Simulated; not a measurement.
**TiSi: energy and pressure over a range of volumes**

Aim: scale the cell of TiSi up and down at fixed shape and fractional positions, and get the equilibrium volume and bulk modulus with LAPW, PAW and all-electron datasets made for the crystal.

Computed with an electronic-structure code (DFT PBE, scalar-relativistic, unless a step's input says otherwise).

## 1. The structure to begin with

It takes space group F-43m (No. 216, cubic). Conventional cell: a = 5.791 Å, b = 5.791 Å, c = 5.791 Å, α = 90.00°, β = 90.00°, γ = 90.00°. Ti (site symmetry -43m) has 4 Si at 2.51 Å as nearest neighbours. Si (site symmetry -43m) is surrounded by 4 Ti at 2.51 Å.

As a file:

```cif
data_structure
_symmetry_space_group_name_H-M 'P 1'
_symmetry_Int_Tables_number 1
_cell_length_a 4.0947
_cell_length_b 4.0947
_cell_length_c 4.0947
_cell_angle_alpha 60.000
_cell_angle_beta 60.000
_cell_angle_gamma 60.000
_cell_volume 48.55
loop_
_atom_site_label
_atom_site_type_symbol
_atom_site_fract_x
_atom_site_fract_y
_atom_site_fract_z
_atom_site_occupancy
Ti1 Ti 0.00000 0.00000 0.00000 1
Si1 Si 0.25000 0.25000 0.25000 1
```

The structure (zincblende type) was typed from a prototype and relaxed by PAW; whether it is the ground state wasn't tested.

Atoms are numbered in the order of the input: Ti1, Si2.

## 2. Volume × 0.95, LAPW

File input.yaml:

```yaml
crystal:
  lattice:
    - [0.0, 2.8463310718, 2.8463310718]
    - [2.8463310718, 0.0, 2.8463310718]
    - [2.8463310718, 2.8463310718, 0.0]
  atoms:
    - { symbol: Ti, position: [0.0, 0.0, 0.0] }
    - { symbol: Si, position: [0.25, 0.25, 0.25] }
kpoints:
  mp_grid: { grid: [12, 12, 12] }
scf:
  occupations: { method: fermi_dirac, width: 0.05 }
hamiltonian:
  xc: pbe
  pseudopotentials: { kind: all_electron, lapw: { basis_error: 0.001 } }
output:
  forces: true
  stress: true
  eigenvalues: true
```

The run is started by

```bash
dft run input.yaml --threads 1 --pin off --max-ram 2048MiB --backend cpu --events-out ev --progress --plain --runs-dir out
```

The program printed, cut to the lines that bear on the results:

```text
LAPW: plane waves up to 8.079 Å⁻¹, error target 1.0e-3 eV per atom; small_component_spin mean_spin; Si in spheres of 1.129 Å, 12 of its electrons in bands, Dirac shells []; Ti in spheres of 1.336 Å, 12 of its electrons in bands, Dirac shells []
[...]
Pseudopotentials: kind: all_electron
Pseudopotential: Ti, LAPW, valence charge 12, Koelling and Harmon's equation, gaussian nucleus
Pseudopotential: Si, LAPW, valence charge 12, Koelling and Harmon's equation, gaussian nucleus
Functional definition: PBE
[...]
Crystal: 2 atoms, lattice volume = 46.120 Å³
Basis set: ecut = 248.66014404966054 eV, 411 PW (Γ), exchange–correlation at level 2
Bands: 16, of which v1, the nominal top of the filled ones, is band 12 counted from 1 (11 counted from 0)
Symmetry: 24 space group operations
Space group: F-43m (ITA 216), of the structure as read, at distance tolerance 3.6e-5 Å
k-points: 72 of 1728 (time reversal used)
[...]
SCF iter   1: F=—  HF=-31124.774215 eV  |F-HF|=—  |Δ(HF+E_count)|=         —  Δρ=4.41e-2  dr2=1.55e0  ethr=6.43e-3  ⟨swp⟩=2.0  Hψ=8130  notcnv=0
[...]
the basis was enlarged: its passes take 463.6 KiB over the memory plan, 1 of 1 planned eigensolver slots
[...]
SCF iter   8: F=-31124.374816 eV  HF=-31124.374816 eV  |F-HF|=3.89e-9  |Δ(HF+E_count)|=   1.28e-8  Δρ=2.06e-6  dr2=2.88e-9  ethr=3.70e-10  ⟨swp⟩=3.0  Hψ=3447  notcnv=0
[...]
SCF converged after 8 iterations
Free energy (F): -31124.374816 eV
[...]
E sigma→0 (E₀):  -31124.372424 eV
Entropy (-TS):   -0.004785 eV (-2.392 meV/atom)
Fermi energy:    7.109240 eV
[...]
--- Forces (eV/Å), atoms counted from 1 ---
  atom   1  Ti     0.00000000    -0.00000000    -0.00000000
  atom   2  Si    -0.00000000     0.00000000     0.00000000
[...]
--- Stress (GPa, compression-positive) ---
        3.446033       0.000000       0.000000
        0.000000       3.446033      -0.000000
        0.000000      -0.000000       3.446033
  P = ⅓ Tr σ = 3.4460 GPa (34.460 kbar)
--- Band table (eV; the first three rows and the last of 72) ---
  k-point 0: bands = ["-125.1750", "-81.1993", "-81.1993", "-81.1993", "-49.7133", "-25.9775", "-25.9775", "-25.9775", "-0.9840", "6.0636", "6.0636", "6.0636", "8.1825", "8.1825", "13.0203", "13.5140"]
[...]
```

It took 20 s on 1 thread of Arm Neoverse V1, shared host; peak memory 0.31 GiB.

This run gives: pressure 3.45 GPa.

## 3. Volume × 0.95, PAW

input.yaml: that of step 2 with these lines changed.

```diff
@@ -14,3 +14,3 @@
   xc: pbe
-  pseudopotentials: { kind: all_electron, lapw: { basis_error: 0.001 } }
+  pseudopotentials: { kind: paw }
 output:
@@ -19 +19,6 @@
   eigenvalues: true
+  efg: { contact_densities: true }
+  write_density: true
+  write_potential: true
+  elf: true
+  volumetric_format: npy
```

The run is started by

```bash
dft run input.yaml --threads 1 --pin off --max-ram 2048MiB --backend cpu --events-out ev --progress --plain --runs-dir out
```

The program printed, cut to the lines that bear on the results:

```text
[...]
Pseudopotentials: kind: paw
Pseudopotential: Ti, paw, valence charge 12, recommended cutoff 420 eV (normal)
Pseudopotential: Si, paw, valence charge 4, recommended cutoff 420 eV (normal)
[... 1 set-up line as earlier in the session ...]
[...]
Crystal: 2 atoms, lattice volume = 46.120 Å³
Basis set: ecut = 420 eV, 893 PW (Γ), exchange–correlation on 54×54×54 points (8 copies of the dense FFT grid, shifted against one another)
Bands: 12, of which v1, the nominal top of the filled ones, is band 8 counted from 1 (7 counted from 0)
[... 2 set-up lines as earlier in the session ...]
k-points: 72 of 1728 (time reversal used)
[...]
SCF iter   1: F=—  HF=-3134.254544 eV  |F-HF|=—  |Δ(HF+E_count)|=         —  Δρ=6.13e-3  dr2=2.81e-2  ethr=1.77e-3  ⟨swp⟩=5.5  Hψ=4980  notcnv=0
[...]
Fermi energy:    6.421554 eV
[...]
--- Forces (eV/Å), atoms counted from 1 ---
  atom   1  Ti     0.00000000    -0.00000000     0.00000000
  atom   2  Si     0.00000000    -0.00000000     0.00000000
[...]
--- Stress (GPa, compression-positive) ---
        3.477994      -0.000000      -0.000000
        0.000000       3.477994       0.000000
       -0.000000       0.000000       3.477994
  P = ⅓ Tr σ = 3.4780 GPa (34.780 kbar)
--- PAW observables at the nuclei: V_zz in 10²¹ V/m², potentials from the cell's mean, atoms counted from 1 ---
  atom   1  Ti V_zz =    +0.000000   η = 0.0000   by run symmetry: forbidden
            electrostatic potential = -2524.257433 V   contact ρ = 56786.430416 e/Å³
  atom   2  Si V_zz =    +0.000000   η = 0.0000   by run symmetry: forbidden
            electrostatic potential = -1360.102943 V   contact ρ = 12814.630557 e/Å³
--- Band table (eV; the first three rows and the last of 72) ---
  k-point 0: bands = ["-50.3986", "-26.6625", "-26.6625", "-26.6625", "-1.6713", "5.3765", "5.3765", "5.3765", "7.4950", "7.4950", "12.3357", "12.8297"]
[...]
```

Wall time 6.1 s (1 thread of Arm Neoverse V1, shared host); peak memory 0.38 GiB.

Read from it: pressure 3.48 GPa.

## 4. Volume × 0.95, crystal datasets

input.yaml: that of step 3 with these lines changed.

```diff
@@ -14,3 +14,3 @@
   xc: pbe
-  pseudopotentials: { kind: paw }
+  pseudopotentials: { kind: all_electron, datasets: crystal }
 output:
@@ -20,5 +20 @@
   efg: { contact_densities: true }
-  write_density: true
-  write_potential: true
-  elf: true
-  volumetric_format: npy
```

The run is started by

```bash
dft run input.yaml --threads 1 --pin off --max-ram 2048MiB --backend cpu --events-out ev --progress --plain --runs-dir out
```

The program printed, cut to the lines that bear on the results:

```text
[...]
[... 1 set-up line as earlier in the session ...]
Pseudopotential: Ti, paw, valence charge 12, recommended cutoff 200 eV (normal), Koelling and Harmon's equation, gaussian nucleus
Pseudopotential: Si, paw, valence charge 12, recommended cutoff 200 eV (normal), Koelling and Harmon's equation, gaussian nucleus
[... 1 set-up line as earlier in the session ...]
[...]
Crystal: 2 atoms, lattice volume = 46.120 Å³
Basis set: ecut = 200 eV, 307 PW (Γ), exchange–correlation on 48×48×48 points (8 copies of the dense FFT grid, shifted against one another)
Bands: 8, of which v1, the nominal top of the filled ones, is band 4 counted from 1 (3 counted from 0)
[... 2 set-up lines as earlier in the session ...]
k-points: 72 of 1728 (time reversal used)
[...]
--- Forces (eV/Å), atoms counted from 1 ---
  atom   1  Ti     0.00000000    -0.00000000    -0.00000000
  atom   2  Si     0.00000000    -0.00000000     0.00000000
[...]
--- Stress (GPa, compression-positive) ---
        3.443686       0.000000       0.000000
        0.000000       3.443686      -0.000000
        0.000000      -0.000000       3.443686
  P = ⅓ Tr σ = 3.4437 GPa (34.437 kbar)
  It holds what live shells' own plane waves past their cutoff add
--- PAW observables at the nuclei: V_zz in 10²¹ V/m², potentials from the cell's mean, atoms counted from 1 ---
  atom   1  Ti V_zz =    +0.000000   η = 0.0000   by run symmetry: forbidden
            electrostatic potential = -2524.204299 V   contact ρ = 56833.841342 e/Å³
  atom   2  Si V_zz =    +0.000000   η = 0.0000   by run symmetry: forbidden
            electrostatic potential = -1359.620705 V   contact ρ = 12823.630504 e/Å³
--- Band table (eV; the first three rows and the last of 72) ---
  k-point 0: bands = ["-0.9840", "6.0636", "6.0636", "6.0636", "8.1824", "8.1824"]
[...]
```

Wall time 8.4 s (1 thread of Arm Neoverse V1, shared host); peak memory 0.41 GiB.

Result: pressure 3.44 GPa.

## 5. Volume × 0.975, LAPW

File input.yaml:

```yaml
crystal:
  lattice:
    - [0.0, 2.8710830191, 2.8710830191]
    - [2.8710830191, 0.0, 2.8710830191]
    - [2.8710830191, 2.8710830191, 0.0]
  atoms:
    - { symbol: Ti, position: [0.0, 0.0, 0.0] }
    - { symbol: Si, position: [0.25, 0.25, 0.25] }
kpoints:
  mp_grid: { grid: [12, 12, 12] }
scf:
  occupations: { method: fermi_dirac, width: 0.05 }
hamiltonian:
  xc: pbe
  pseudopotentials: { kind: all_electron, lapw: { basis_error: 0.001 } }
output:
  forces: true
  stress: true
  eigenvalues: true
```

The run is started by

```bash
dft run input.yaml --threads 1 --pin off --max-ram 2048MiB --backend cpu --events-out ev --progress --plain --runs-dir out
```

The program printed, cut to the lines that bear on the results:

```text
LAPW: plane waves up to 7.994 Å⁻¹, error target 1.0e-3 eV per atom; small_component_spin mean_spin; Si in spheres of 1.136 Å, 12 of its electrons in bands, Dirac shells []; Ti in spheres of 1.350 Å, 12 of its electrons in bands, Dirac shells []
[...]
[... 4 set-up lines as earlier in the session ...]
[...]
Crystal: 2 atoms, lattice volume = 47.333 Å³
Basis set: ecut = 243.47515168300188 eV, 411 PW (Γ), exchange–correlation at level 2
Bands: 16, of which v1, the nominal top of the filled ones, is band 12 counted from 1 (11 counted from 0)
[... 2 set-up lines as earlier in the session ...]
[...]
SCF iter   8: F=-31124.393905 eV  HF=-31124.393905 eV  |F-HF|=2.38e-9  |Δ(HF+E_count)|=   2.19e-8  Δρ=2.05e-6  dr2=2.82e-9  ethr=6.86e-10  ⟨swp⟩=2.8  Hψ=3366  notcnv=0
[...]
SCF converged after 8 iterations
Free energy (F): -31124.393905 eV
[...]
E sigma→0 (E₀):  -31124.391766 eV
Entropy (-TS):   -0.004279 eV (-2.140 meV/atom)
Fermi energy:    6.842408 eV
[...]
--- Forces (eV/Å), atoms counted from 1 ---
  atom   1  Ti     0.00000000    -0.00000000    -0.00000000
  atom   2  Si    -0.00000000     0.00000000     0.00000000
[...]
--- Stress (GPa, compression-positive) ---
        1.632700      -0.000000       0.000000
       -0.000000       1.632700      -0.000000
        0.000000      -0.000000       1.632700
  P = ⅓ Tr σ = 1.6327 GPa (16.327 kbar)
--- Band table (eV; the first three rows and the last of 72) ---
  k-point 0: bands = ["-125.4723", "-81.4979", "-81.4979", "-81.4979", "-50.0421", "-26.3009", "-26.3009", "-26.3009", "-1.1656", "5.8195", "5.8195", "5.8195", "7.8911", "7.8911", "12.5897", "13.0799"]
[...]
```

It took 20 s on 1 thread of Arm Neoverse V1, shared host; peak memory 0.31 GiB.

In short: pressure 1.63 GPa.

## 6. Volume × 0.975, PAW

input.yaml: that of step 5 with these lines changed.

```diff
@@ -14,3 +14,3 @@
   xc: pbe
-  pseudopotentials: { kind: all_electron, lapw: { basis_error: 0.001 } }
+  pseudopotentials: { kind: paw }
 output:
@@ -19 +19,2 @@
   eigenvalues: true
+  efg: { contact_densities: true }
```

The run is started by

```bash
dft run input.yaml --threads 1 --pin off --max-ram 2048MiB --backend cpu --events-out ev --progress --plain --runs-dir out
```

The program printed, cut to the lines that bear on the results:

```text
[...]
[... 4 set-up lines as earlier in the session ...]
[...]
Crystal: 2 atoms, lattice volume = 47.333 Å³
Basis set: ecut = 420 eV, 941 PW (Γ), exchange–correlation on 60×60×60 points (8 copies of the dense FFT grid, shifted against one another)
Bands: 12, of which v1, the nominal top of the filled ones, is band 8 counted from 1 (7 counted from 0)
[... 2 set-up lines as earlier in the session ...]
k-points: 72 of 1728 (time reversal used)
[...]
SCF iter   1: F=—  HF=-3134.274093 eV  |F-HF|=—  |Δ(HF+E_count)|=         —  Δρ=6.11e-3  dr2=2.93e-2  ethr=1.77e-3  ⟨swp⟩=5.4  Hψ=4970  notcnv=0
[...]
Fermi energy:    6.172277 eV
[...]
--- Forces (eV/Å), atoms counted from 1 ---
  atom   1  Ti     0.00000000    -0.00000000     0.00000000
  atom   2  Si     0.00000000    -0.00000000     0.00000000
[...]
--- Stress (GPa, compression-positive) ---
        1.661564       0.000000      -0.000000
       -0.000000       1.661564       0.000000
       -0.000000       0.000000       1.661564
  P = ⅓ Tr σ = 1.6616 GPa (16.616 kbar)
--- PAW observables at the nuclei: V_zz in 10²¹ V/m², potentials from the cell's mean, atoms counted from 1 ---
  atom   1  Ti V_zz =    +0.000000   η = 0.0000   by run symmetry: forbidden
            electrostatic potential = -2523.904922 V   contact ρ = 56786.352468 e/Å³
  atom   2  Si V_zz =    -0.000000   η = 0.0000   by run symmetry: forbidden
            electrostatic potential = -1359.752750 V   contact ρ = 12814.528508 e/Å³
--- Band table (eV; the first three rows and the last of 72) ---
  k-point 0: bands = ["-50.7100", "-26.9684", "-26.9684", "-26.9684", "-1.8354", "5.1500", "5.1500", "5.1500", "7.2212", "7.2212", "11.9224", "12.4132"]
[...]
```

It took 4.9 s on 1 thread of Arm Neoverse V1, shared host; peak memory 0.38 GiB.

Result: pressure 1.66 GPa.

## 7. Volume × 1.025, LAPW

File input.yaml:

```yaml
crystal:
  lattice:
    - [0.0, 2.9193455293, 2.9193455293]
    - [2.9193455293, 0.0, 2.9193455293]
    - [2.9193455293, 2.9193455293, 0.0]
  atoms:
    - { symbol: Ti, position: [0.0, 0.0, 0.0] }
    - { symbol: Si, position: [0.25, 0.25, 0.25] }
kpoints:
  mp_grid: { grid: [12, 12, 12] }
scf:
  occupations: { method: fermi_dirac, width: 0.05 }
hamiltonian:
  xc: pbe
  pseudopotentials: { kind: all_electron, lapw: { basis_error: 0.001 } }
output:
  forces: true
  stress: true
  eigenvalues: true
```

The run is started by

```bash
dft run input.yaml --threads 1 --pin off --max-ram 2048MiB --backend cpu --events-out ev --progress --plain --runs-dir out
```

The program printed, cut to the lines that bear on the results:

```text
LAPW: plane waves up to 7.833 Å⁻¹, error target 1.0e-3 eV per atom; small_component_spin mean_spin; Si in spheres of 1.152 Å, 12 of its electrons in bands, Dirac shells []; Ti in spheres of 1.376 Å, 12 of its electrons in bands, Dirac shells []
[...]
[... 4 set-up lines as earlier in the session ...]
[...]
Crystal: 2 atoms, lattice volume = 49.761 Å³
Basis set: ecut = 233.7665489643036 eV, 411 PW (Γ), exchange–correlation at level 2
Bands: 16, of which v1, the nominal top of the filled ones, is band 12 counted from 1 (11 counted from 0)
[... 1 set-up line as earlier in the session ...]
Space group: F-43m (ITA 216), of the structure as read, at distance tolerance 3.7e-5 Å
[...]
SCF iter   8: F=-31124.394418 eV  HF=-31124.394418 eV  |F-HF|=6.86e-9  |Δ(HF+E_count)|=   2.87e-7  Δρ=2.18e-6  dr2=1.63e-9  ethr=3.03e-9  ⟨swp⟩=2.3  Hψ=3288  notcnv=0
[...]
SCF converged after 8 iterations
Free energy (F): -31124.394418 eV
[...]
E sigma→0 (E₀):  -31124.392747 eV
Entropy (-TS):   -0.003343 eV (-1.672 meV/atom)
Fermi energy:    6.347688 eV
[...]
--- Forces (eV/Å), atoms counted from 1 ---
  atom   1  Ti     0.00000000    -0.00000000    -0.00000000
  atom   2  Si    -0.00000000     0.00000000    -0.00000000
[...]
--- Stress (GPa, compression-positive) ---
       -1.446613       0.000000       0.000000
        0.000000      -1.446613      -0.000000
        0.000000      -0.000000      -1.446613
  P = ⅓ Tr σ = -1.4466 GPa (-14.466 kbar)
--- Band table (eV; the first three rows and the last of 72) ---
  k-point 0: bands = ["-126.0380", "-82.0660", "-82.0660", "-82.0660", "-50.6534", "-26.9025", "-26.9025", "-26.9025", "-1.5022", "5.3655", "5.3655", "5.3655", "7.3475", "7.3475", "11.7833", "12.2623"]
[...]
```

Run time: 20 s. Hardware: 1 thread of Arm Neoverse V1, shared host; peak memory 0.3 GiB.

Result: pressure -1.45 GPa; gap on the k mesh 0.20 eV.

## 8. Volume × 1.025, PAW

input.yaml: that of step 7 with these lines changed.

```diff
@@ -14,3 +14,3 @@
   xc: pbe
-  pseudopotentials: { kind: all_electron, lapw: { basis_error: 0.001 } }
+  pseudopotentials: { kind: paw }
 output:
@@ -19 +19,6 @@
   eigenvalues: true
+  efg: { contact_densities: true }
+  write_density: true
+  write_potential: true
+  elf: true
+  volumetric_format: npy
```

The run is started by

```bash
dft run input.yaml --threads 1 --pin off --max-ram 2048MiB --backend cpu --events-out ev --progress --plain --runs-dir out
```

The program printed, cut to the lines that bear on the results:

```text
[...]
[... 4 set-up lines as earlier in the session ...]
[...]
Crystal: 2 atoms, lattice volume = 49.761 Å³
Basis set: ecut = 420 eV, 941 PW (Γ), exchange–correlation on 60×60×60 points (8 copies of the dense FFT grid, shifted against one another)
Bands: 12, of which v1, the nominal top of the filled ones, is band 8 counted from 1 (7 counted from 0)
[... 2 set-up lines as earlier in the session ...]
k-points: 72 of 1728 (time reversal used)
[...]
SCF iter   1: F=—  HF=-3134.275347 eV  |F-HF|=—  |Δ(HF+E_count)|=         —  Δρ=5.95e-3  dr2=3.06e-2  ethr=1.77e-3  ⟨swp⟩=5.4  Hψ=4942  notcnv=0
[...]
Fermi energy:    5.710048 eV
[...]
--- Forces (eV/Å), atoms counted from 1 ---
  atom   1  Ti     0.00000000    -0.00000000    -0.00000000
  atom   2  Si     0.00000000    -0.00000000     0.00000000
[...]
--- Stress (GPa, compression-positive) ---
       -1.423688      -0.000000      -0.000000
        0.000000      -1.423688       0.000000
       -0.000000       0.000000      -1.423688
  P = ⅓ Tr σ = -1.4237 GPa (-14.237 kbar)
--- PAW observables at the nuclei: V_zz in 10²¹ V/m², potentials from the cell's mean, atoms counted from 1 ---
  atom   1  Ti V_zz =    +0.000000   η = 0.0000   by run symmetry: forbidden
            electrostatic potential = -2523.249715 V   contact ρ = 56786.177591 e/Å³
  atom   2  Si V_zz =    -0.000000   η = 0.0000   by run symmetry: forbidden
            electrostatic potential = -1359.088667 V   contact ρ = 12814.399208 e/Å³
--- Band table (eV; the first three rows and the last of 72) ---
  k-point 0: bands = ["-51.2892", "-27.5379", "-27.5379", "-27.5379", "-2.1396", "4.7283", "4.7283", "4.7283", "6.7101", "6.7101", "11.1481", "11.6281"]
[...]
```

Wall time 6.4 s (1 thread of Arm Neoverse V1, shared host); peak memory 0.38 GiB.

In short: pressure -1.42 GPa; gap on the k mesh 0.20 eV.

## 9. Volume × 1.05, LAPW

File input.yaml:

```yaml
crystal:
  lattice:
    - [0.0, 2.9428896552, 2.9428896552]
    - [2.9428896552, 0.0, 2.9428896552]
    - [2.9428896552, 2.9428896552, 0.0]
  atoms:
    - { symbol: Ti, position: [0.0, 0.0, 0.0] }
    - { symbol: Si, position: [0.25, 0.25, 0.25] }
kpoints:
  mp_grid: { grid: [12, 12, 12] }
scf:
  occupations: { method: fermi_dirac, width: 0.05 }
hamiltonian:
  xc: pbe
  pseudopotentials: { kind: all_electron, lapw: { basis_error: 0.001 } }
output:
  forces: true
  stress: true
  eigenvalues: true
```

The run is started by

```bash
dft run input.yaml --threads 1 --pin off --max-ram 2048MiB --backend cpu --events-out ev --progress --plain --runs-dir out
```

The program printed, cut to the lines that bear on the results:

```text
LAPW: plane waves up to 7.756 Å⁻¹, error target 1.0e-3 eV per atom; small_component_spin mean_spin; Si in spheres of 1.159 Å, 12 of its electrons in bands, Dirac shells []; Ti in spheres of 1.389 Å, 12 of its electrons in bands, Dirac shells []
[...]
[... 4 set-up lines as earlier in the session ...]
[...]
Crystal: 2 atoms, lattice volume = 50.974 Å³
Basis set: ecut = 229.20955690153806 eV, 411 PW (Γ), exchange–correlation at level 2
Bands: 16, of which v1, the nominal top of the filled ones, is band 12 counted from 1 (11 counted from 0)
[... 2 set-up lines as earlier in the session ...]
[...]
SCF iter   9: F=-31124.378419 eV  HF=-31124.378419 eV  |F-HF|=5.24e-10  |Δ(HF+E_count)|=   1.79e-8  Δρ=3.32e-7  dr2=7.34e-11  ethr=9.43e-11  ⟨swp⟩=2.7  Hψ=3345  notcnv=0
[...]
SCF converged after 9 iterations
Free energy (F): -31124.378419 eV
[...]
E sigma→0 (E₀):  -31124.376944 eV
Entropy (-TS):   -0.002950 eV (-1.475 meV/atom)
Fermi energy:    6.117674 eV
[...]
--- Forces (eV/Å), atoms counted from 1 ---
  atom   1  Ti     0.00000000    -0.00000000     0.00000000
  atom   2  Si    -0.00000000     0.00000000    -0.00000000
[...]
--- Stress (GPa, compression-positive) ---
       -2.747391       0.000000       0.000000
        0.000000      -2.747391      -0.000000
        0.000000      -0.000000      -2.747391
  P = ⅓ Tr σ = -2.7474 GPa (-27.474 kbar)
--- Band table (eV; the first three rows and the last of 72) ---
  k-point 0: bands = ["-126.3072", "-82.3364", "-82.3364", "-82.3364", "-50.9381", "-27.1830", "-27.1830", "-27.1830", "-1.6586", "5.1538", "5.1538", "5.1538", "7.0934", "7.0934", "11.4050", "11.8777"]
[...]
```

It took 21 s on 1 thread of Arm Neoverse V1, shared host; peak memory 0.31 GiB.

This run gives: pressure -2.75 GPa; gap on the k mesh 0.23 eV.

(Continued in part 2 of 2.)
